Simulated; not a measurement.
All numbers below come from DFT PBE, scalar-relativistic, plane waves, PAW. Settings: cutoff 420 eV, Γ-centred meshes spaced at most about 0.3 Å⁻¹, and about 0.25 Å⁻¹ or finer for metals (2π included), Gaussian smearing. No spin polarisation.

These are static total energies at zero pressure.

Problem. Which of these relaxed structures of BeCd3S2 is the lowest in energy?
A.

```
CELL_PARAMETERS angstrom
6.82065 0.00000 0.00000
-3.41033 5.90686 0.00000
0.00000 0.00000 3.75731
ATOMIC_POSITIONS crystal
Be 0.00000 0.00000 0.00000
Cd 0.00000 0.50000 0.50000
Cd 0.50000 0.50000 0.50000
Cd 0.50000 0.00000 0.50000
S 0.66667 0.33333 0.00000
S 0.33333 0.66667 0.00000
```

B.

```
CELL_PARAMETERS angstrom
4.11413 0.00000 0.00000
0.00000 4.11413 0.00000
0.00000 0.00000 9.44164
ATOMIC_POSITIONS crystal
Be 0.00000 0.00000 0.50000
Cd 0.50000 0.50000 0.00000
Cd 0.00000 0.00000 0.00000
Cd 0.50000 0.50000 0.50000
S 0.00000 0.50000 0.35659
S 0.50000 0.00000 0.64341
```

C.

```
CELL_PARAMETERS angstrom
-2.87881 2.87881 4.82764
2.87881 -2.87881 4.82764
2.87881 2.87881 -4.82764
ATOMIC_POSITIONS crystal
Be 0.00000 0.00000 0.00000
Cd 0.50000 0.50000 0.00000
Cd 0.50000 0.00000 0.50000
Cd 0.00000 0.50000 0.50000
S 0.75000 0.25000 0.50000
S 0.25000 0.75000 0.50000
```

D.

```
CELL_PARAMETERS angstrom
3.74679 0.00000 0.00000
0.00000 3.74679 0.00000
0.00000 0.00000 9.02028
ATOMIC_POSITIONS crystal
Be 0.50000 0.50000 0.00000
Cd 0.50000 0.00000 0.35971
Cd 0.00000 0.50000 0.64029
Cd 0.00000 0.00000 0.00000
S 0.50000 0.00000 0.66874
S 0.00000 0.50000 0.33126
```

Solution. B. The next of these, D, lies 134 meV/atom higher. Forms: B P-4m2; D P-4m2; A P6/mmm; C I4/mmm. Counting S atoms around Be and Cd (those within 1.25 times the shortest such distance or 1.15 times the sum of covalent radii, 1.27 where that leaves under three; the shortest distance is added where it exceeds 1.18 times the sum of covalent radii; a slash parts the counts of unlike sites): B has Be 4 from 2.5 Å, Cd 4/4 from 3.9 Å; D has Be 4 from 3.5 Å, Cd 4 from 3.5 Å/5; A has Be 6 from 3.9 Å, Cd 4; C has Be 8 from 3.8 Å, Cd 2/8 from 3.8 Å. All come from invented guesses.

No dispersion correction is applied, so the spacing and binding between layers, chains or molecules are poorly described (P-4m2 at 26.6 Å³/atom), and this can change margins and order among such cells. Cells relaxed within their symmetry can be saddle points. Some types were kept out of the candidates beforehand, so the set may lack a known form.
